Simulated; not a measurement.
# Co3C: the cost of one run

Computed with an electronic-structure code (DFT PBE, scalar-relativistic, plane waves, PAW, unless a step's input says otherwise).

1 further run of the same task is left out (it didn't finish).

## (1) The system as given

The structure is cubic, space group Pm-3m (No. 221). The conventional cell has a = 3.310 Å, b = 3.310 Å, c = 3.310 Å, α = 90.00°, β = 90.00°, γ = 90.00°. Co (site symmetry 4/mmm) has 8 Co at 2.34 Å and 4 C at 2.34 Å as nearest neighbours. C (site symmetry m-3m) has 12 Co at 2.34 Å as nearest neighbours.

As a file:

```xyz
4
Lattice="3.3105 0.0000 0.0000 0.0000 3.3105 0.0000 0.0000 0.0000 3.3105" Properties=species:S:1:pos:R:3 pbc="T T T"
Co    0.0000    1.6552    1.6552
Co    1.6552    0.0000    1.6552
Co    1.6552    1.6552    0.0000
C     0.0000    0.0000    0.0000
```

This is candidate A: Cu3Au (L1_2) type (Pm-3m, No. 221).

(A quick probe on a coarse mesh, which set the mesh and smearing, is not shown.)

## (3) Full relaxation (candidate A)

Contents of input.yaml:

```yaml
crystal:
  lattice:
    - [3.310455391, 0.0, 0.0]
    - [0.0, 3.310455391, 0.0]
    - [0.0, 0.0, 3.310455391]
  atoms:
    - { symbol: Co, position: [0.0, 0.5, 0.5], spin: 0.43 }
    - { symbol: Co, position: [0.5, 0.0, 0.5], spin: 0.43 }
    - { symbol: Co, position: [0.5, 0.5, 0.0], spin: 0.43 }
    - { symbol: C, position: [0.0, 0.0, 0.0] }
basis:
  ecutwfc: 420
kpoints:
  mp_grid: { grid: [14, 14, 14] }
hamiltonian:
  xc: pbe
scf:
  occupations: { method: gaussian, width: 0.1 }
output:
  forces: true
  stress: true
  eigenvalues: true
  populations: true
  write_density: true
  write_potential: true
  elf: true
  volumetric_format: npy
magnetization:
  spin_polarized: true
relax:
  adjacent_minimum: "off"
  f_tol: 0.01
  max_steps: 80
  cell: { stress_tol: 0.05 }
```

The run is started by

```console
$ dft run input.yaml --threads 1 --pin off --max-ram 2560MiB --backend cpu --events-out ev --progress --plain --runs-dir out
```

**Question.** How long does this run take on 1 thread of Intel Xeon Platinum 8259CL at 2.50GHz (Skylake/Cascade Lake), shared host, and how much memory does it need?

About 2.4 min, with a peak of 0.57 GiB.
